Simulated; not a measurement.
Input

```yaml
crystal:
  lattice:
    - [4.0493320461, 0.0, 0.0]
    - [-2.024666023, 3.5068244202, 0.0]
    - [0.0, 0.0, 2.4822405442]
  atoms:
    - { symbol: Mn, position: [0.0, 0.0, 0.0], spin: 3.0 }
    - { symbol: Mn, position: [0.3333333333, 0.6666666667, 0.5], spin: 3.0 }
    - { symbol: Mn, position: [0.6666666667, 0.3333333333, 0.5], spin: 3.0 }
hamiltonian:
  xc: revpbe
  pseudopotentials:
    kind: paw
    paw:
      Mn: "pseudopotentials/Mn.paw"
basis:
  ecutwfc: 420
  fft_grid_basis: typed
kpoints:
  mp_grid: { grid: [9, 9, 13], shift: [0, 0, 0] }
magnetization:
  spin_polarized: true
scf:
  occupations: { method: fermi_dirac, width: 0.05 }
relax:
  max_steps: 60
  f_tol: 0.01
  cell: {}
```

and its output:

```
Engine: dft, aarch64-unknown-linux-gnu
Pseudopotentials: kind: paw
Pseudopotential: Mn, paw, valence charge 15, recommended cutoff 420 eV (normal) 
Functional definition: revPBE
  parameter kappa = 1.245
  parameter beta = 0.06672455060314922
  exchange = pbe_x(kappa = kappa, mu = beta*pi^2/3)
  correlation = pbe_c(beta = beta)
Crystal: 3 atoms, lattice volume = 35.249 Å³
Basis set: ecut = 420 eV, 681 PW (Γ), exchange–correlation on 60×60×36 points (8 copies of the dense FFT grid, shifted against one another)
Bands: 33, of which v1, the nominal top of the filled ones, is band 23 counted from 1 (22 counted from 0)
Symmetry: 24 space group operations
Space group: P6/mmm (ITA 191), of the structure as read, at distance tolerance 3.3e-5 Å
Magnetic group: BNS 191.233 (UNI 1463), of the structure as read, at distance tolerance 3.3e-5 Å
k-points: 84 of 1053
Non-local potential: Mn, projectors of the file, l = 0: 3, l = 1: 2, l = 2: 3, l = 3: 1
PAW form: soft (Blöchl's): semilocal exchange-correlation on the pseudo side does not see the compensation charge
PAW frozen core: Mn, regenerated for the run's functional, and the local potential with it (the file was generated under x = pbe(κ = 0.804, μ = 0.2195149727645171), c = pbe(β = 0.06672455060314922))
PAW one-centre angular grid: Mn, 590 points (default); XC on 64 Gauss nodes
Initial density: superposition of atomic densities (chi_scale 0.1, normalization cell)
Starting moments: Σ|m| = 9 μB on 3 of 3 sites
Initial wavefunctions: pseudopotential atomic-orbital guess
Functional: x = revpbe(κ = 1.245, μ = 0.2195149727645171), c = pbe(β = 0.06672455060314922)
SCF iter   1: F=—  HF=-11704.184495 eV  |F-HF|=—  |Δ(HF+E_count)|=         —  Δρ=9.84e-2 (↑9.84e-2 ↓3.74e-2)  dr2=3.57e0  dr2_m=7.27e-1  M=7.196 μB ∫|m|=7.233 μB  β_m=0.30  ethr=3.10e-3  ⟨swp⟩=4.4  Hψ=18023  notcnv=0  defer=4
Mixer restart at iter 1: flushing history
SCF iter   2: F=—  HF=-11703.015230 eV  |F-HF|=—  |Δ(HF+E_count)|=    1.17e0  Δρ=4.39e-2 (↑4.39e-2 ↓2.37e-2)  dr2=5.58e-1  dr2_m=2.57e-1  M=7.242 μB ∫|m|=7.293 μB  β_m=0.40  ethr=3.10e-3  ⟨swp⟩=3.0  Hψ=10088  notcnv=0  defer=354
SCF iter   3: F=—  HF=-11703.932301 eV  |F-HF|=—  |Δ(HF+E_count)|=   9.17e-1  Δρ=2.20e-2 (↑1.60e-2 ↓2.20e-2)  dr2=2.32e-2  dr2_m=1.03e-1  M=7.025 μB ∫|m|=7.096 μB  β_m=0.70  ethr=1.24e-3  ⟨swp⟩=2.1  Hψ=7825  notcnv=0  defer=353
SCF iter   4: F=—  HF=-11709.245632 eV  |F-HF|=—  |Δ(HF+E_count)|=         —  Δρ=2.60e-1 (↑2.60e-1 ↓2.17e-1)  dr2=5.39e-1  dr2_m=1.83e1  M=0.642 μB ∫|m|=0.818 μB  β_m=1.00  ethr=5.16e-5  ⟨swp⟩=3.0  Hψ=12059  notcnv=0  defer=360
Mixer restart at iter 4: flushing history
...
SCF iter  10: F=—  HF=-11706.052739 eV  |F-HF|=—  |Δ(HF+E_count)|=  2.00e-11  Δρ=3.06e-7 (↑2.57e-7 ↓3.06e-7)  dr2=1.97e-11  dr2_m=1.82e-11  M=0.000 μB ∫|m|=0.000 μB  β_m=0.97  ethr=1.00e-12  ⟨swp⟩=1.0  Hψ=5544  notcnv=0
SCF iter  11: F=-11706.052739 eV  HF=-11706.052739 eV  |F-HF|=7.28e-12  |Δ(HF+E_count)|=  2.36e-11  Δρ=1.28e-7 (↑1.28e-7 ↓1.13e-7)  dr2=1.06e-11  dr2_m=1.11e-12  M=0.000 μB ∫|m|=0.000 μB  ethr=1.00e-12  ⟨swp⟩=4.1  Hψ=23011  notcnv=0
the starting moments were not kept: the SCF closed with an absolute magnetisation of 6.0e-5 μB, where they sum to 9 μB in size (3 sites). That is at most 0.1 of that sum.
SCF 9 converged in 11 iterations: F = -11706.052739 eV  dr2 = 1.06e-11
relax step   9: F+E_penalty+E_count = -11706.05273910 eV  Δ(F+E_penalty+E_count) = +1.014e-3 eV  max|allowed force component| = 3.454e-16 eV/Å  Δτ_max = 0.0000 Å  P = +0.009 GPa  Ω = 32.826 Å³  stress off target by 1.10e-2 GPa  SCF on the basis re-selected at this cell (its energy is not comparable with the rows above)  (11 SCF iters)
basis re-selected at this cell: Δ(F+E_penalty+E_count) = +1.014e-3 eV, ΔP = +0.015 GPa vs the last step (what re-selecting the basis moved, of the pressure what is left beyond the Pulay correction that the steps carried, after the strain that the cell walked since its last selection, with what the two solves' SCF thresholds leave and, on support functions, any second-order correction that the steps lacked; it is no measure of the basis error at this ecutwfc). The dense FFT grid was sized anew with the basis: this SCF ran on 27×27×18 points, the steps before it on 30×30×18, so part of this shift can come from that change (see relax.cell in the input reference). This SCF's stress stands 1.10e-2 GPa from its target on what of the cell is left free (relax.cell.stress_tol is 5.00e-2 GPa) and its largest allowed force component is 3.45e-16 eV/Å (relax.f_tol is 1.00e-2 eV/Å): within both
SCF converged after 11 iterations
Magnetization: 0.0000 μB (22.5000 up, 22.5000 down)
Absolute magnetization: 0.0001 μB (∫|ρ↑−ρ↓|, with the PAW one-centre terms)
Spin contamination: 0.0000 ħ² per cell (⟨S²⟩ above its minimum at these occupations)
Per-site moments (μB) at R_I (Å): [(3.9407368852276106e-5, 1.0166008049702289), (-8.579556847780826e-6, 0.9339863466452374), (-8.5795568477861e-6, 0.9339863466452374)]
Free energy (F): -11706.052739 eV
Harris-Foulkes:  -11706.052739 eV  (|F-HF|=7.28e-12)
Internal energy: -11706.021342 eV  (E = F + TS)
E sigma→0 (E₀):  -11706.037040 eV
Entropy (-TS):   -0.031397 eV (-10.466 meV/atom)
Fermi energy:    19.901187 eV
--- Per-component energies (eV) ---
  E_band       = -487.669198
  E_kinetic    = 925.184403
  E_local      = -4768.126685  (includes V_loc(G=0)·N_el)
  E_nonlocal   = 708.210586
  E_hartree    = 1985.321913
  E_xc         = -347.100493
  E_vxc        = -444.440272  (∫ρ·V_xc dr)
  E_paw        = -3899.710097  (= ΣΔE_a)
  E_vpaw       = -879.140745  (= ΣTr[D̂ρ^β])
  E_aug_tail   = -0.000026  (compensation charges beyond the density's cutoff)
  E_ewald      = -6309.694348
  E_core_change = -0.106595  (= ΣΔE_core)
  E_smearing   = -0.031397  (= −TS)
  E_closure    = 0.000000  (closes the sum)
  Σ components = -11706.052739   (vs F -11706.052739, Δ=0.00e0)
--- Forces (eV/Å), atoms counted from 1 ---
  atom   1  Mn     0.00000000     0.00000000     0.00000000
  atom   2  Mn    -0.00000000     0.00000000    -0.00000000
  atom   3  Mn     0.00000000    -0.00000000     0.00000000
  max |Σ_I F_I| component: 7.40e-17 eV/Å
--- Stress (GPa, compression-positive) ---
        0.008256      -0.000000       0.000000
       -0.000000       0.008256       0.000000
        0.000000       0.000000       0.010981
  P = ⅓ Tr σ = 0.0092 GPa (0.092 kbar)
--- Relaxed structure (8 steps of the walk, 7 accepted, 1 SCFs on fresh bases) ---
  F+E_penalty+E_count = -11706.05273910 eV   max|allowed force component| = 3.454e-16 eV/Å   (the final SCF, on the basis selected at the relaxed cell)
  cell:  # Å, volume = 32.8255 Å³
    - [3.92172559021864, -2.795791913707648e-11, 0.0]
    - [-1.960862795085108, 3.3963139878148425, 0.0]
    - [0.0, 0.0, 2.464486799927827]
  atoms:
    - { symbol: Mn, position: [3.33428502024969e-35, 2.4408660417606595e-35, 0.0] }
    - { symbol: Mn, position: [0.33333333333333337, 0.6666666666666666, 0.5] }
    - { symbol: Mn, position: [0.6666666666666666, 0.3333333333333333, 0.5] }
```

Run time: the revPBE relaxation behind this (3 atoms in its input) took 2.3 min of wall time on 2 threads (processor not recorded). The program was a development build.
